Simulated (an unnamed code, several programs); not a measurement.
PbZrO₃, cubic perovskite, relaxed with r2SCAN in the unnamed code (plane waves, PAW): space group Pm-3m (No. 221), cubic; conventional cell a = 4.160 Å, 14.39 Å³ an atom. Around Pb lie 12 O at 2.94 Å; around Zr lie 6 O at 2.08 Å; around O lie 2 Zr at 2.08 Å and 4 Pb at 2.94 Å. The cell was then scaled with its shape and fractional coordinates held. (Simulation; spin polarisation is off.)

```csv
V (Å³/atom),E (meV/atom)
13.530,30.80
14.393,0.00
14.825,6.55
15.257,24.84
```

(1) Pass a cubic E = c₀ + c₁u + c₂u² + c₃u³, with u = V − 14.501 Å³, through these points.

(2) Where is the minimum, and what bulk modulus follows?

(3) Predict the energy and the pressure at the withheld volume, 13.962 Å³.

## Answers

(1) c₀ = 0.42, c₁ = +7.788, c₂ = 35.852, c₃ = -4.5246 (meV and Å³).

(2) dE/du = 0 at u = -0.106, so V₀ = 14.39 Å³. B = V₀ d²E/dV² = 14.39 × (2c₂ + 6c₃u) = 14.39 × 74.593 = 1074 meV/Å³, and 1 meV/Å³ is 0.16022 GPa: 172 GPa. A third-order Birch-Murnaghan fit to all five points gives 14.39 Å³ and 170 GPa.

(3) With u = -0.539: E ≈ 7.35 meV and P = −dE/dV ≈ +5.58 GPa. The run gives 7.30 meV and, from its stress, +5.55 GPa.

Timing: 5 of the runs behind this (r2SCAN single point; inputs of 5 atoms) needed 3.1 to 3.5 s of wall time each (median 3.4 s), on 2 threads of Arm Neoverse V1. Launch command: `dft run input.yaml --threads 2 --pin off --max-ram 3686MiB --backend cpu --events-out ev --progress --plain --runs-dir out`. The hosts were shared, and the unnamed code was a development build.
